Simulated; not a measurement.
Method: DFT PBE, scalar-relativistic, plane waves, PAW. Settings: cutoff 420 eV, Γ-centred meshes spaced at most about 0.3 Å⁻¹, and about 0.25 Å⁻¹ or finer for metals (2π included), Gaussian smearing. Spin is collinear in cells that carry moments; the others ran without spin or lost their moments.

Each guess is relaxed in cell and atoms at zero pressure, on a coarse mesh first where it starts far from rest and then on a converged one. The steps can't lower the symmetry of the start, but it can rise. Energies are static (0 K, no zero-point motion).

Two unrelaxed guesses for Ti₂TeAs₂:

A.

```xyz
5
Lattice="-2.2080 2.2080 5.7342 2.2080 -2.2080 5.7342 2.2080 2.2080 -5.7342" Properties=species:S:1:pos:R:3 pbc="T T T"
Ti    0.0000    2.2080    2.8671
Ti    2.2080    0.0000    2.8671
Te    0.0000    0.0000    0.0000
As    0.0000    0.0000    7.0723
As    0.0000    0.0000    4.3960
```

B.

```xyz
5
Lattice="-1.9594 1.9594 6.1502 1.9594 -1.9594 6.1502 1.9594 1.9594 -6.1502" Properties=species:S:1:pos:R:3 pbc="T T T"
Ti    0.0000    1.9594    0.0000
Ti    1.9594    0.0000    0.0000
Te    0.0000    0.0000    0.0000
As    0.0000    0.0000    4.3421
As    0.0000    0.0000    7.9584
```

Question: Where do they end, and which end is lower?

Answer: A ends lower, by 0.45 eV/atom. A: I4/mmm at 22.4 Å³/atom → I4/mmm at 20.2 Å³/atom; B: I4/mmm at 18.9 Å³/atom → I4/mmm at 24.1 Å³/atom. Counting As or Te atoms around Ti (for each partner element, those within 1.25 times its shortest distance or 1.15 times the sum of covalent radii, where it is the nearest in units of that sum or under 1.3; a plus sign parts groups by distance over the sum of covalent radii), the end of A has Ti 4+4 and the end of B has Ti 2+4. The end of A and the end of B both hold As–As pairs. End of A. Conventional cell: a = 4.754 Å, c = 8.939 Å. Ti has 4 As at 2.57 Å and 4 Te at 3.26 Å; around Te lie 2 As at 3.22 Å, 8 Ti at 3.26 Å and 8 As at 3.59 Å; As has 1 As at 2.51 Å, 4 Ti at 2.57 Å, 1 Te at 3.22 Å and 4 Te at 3.59 Å. End of B. Conventional cell: a = 5.152 Å, c = 9.069 Å. Ti has 2 Te at 2.58 Å and 4 As at 2.86 Å; around Te lie 4 Ti at 2.58 Å and 2 As at 3.28 Å; around As lie 1 As at 2.50 Å, 4 Ti at 2.86 Å and 1 Te at 3.28 Å.

Ends held by symmetry can be saddle points. Neither end is the lowest form computed: that has space group R3m (No. 160) and lies 135 meV/atom below the better end. Weakly bound directions are ill-defined at this level, which has no dispersion term (I4/mmm at 24.1 Å³/atom), and this can change margins and order among such cells. These runs have no spin–orbit coupling, which can matter for Te. Another magnetic order may lie lower. Some candidate types were left out of the draw beforehand, so a known form may be missing.
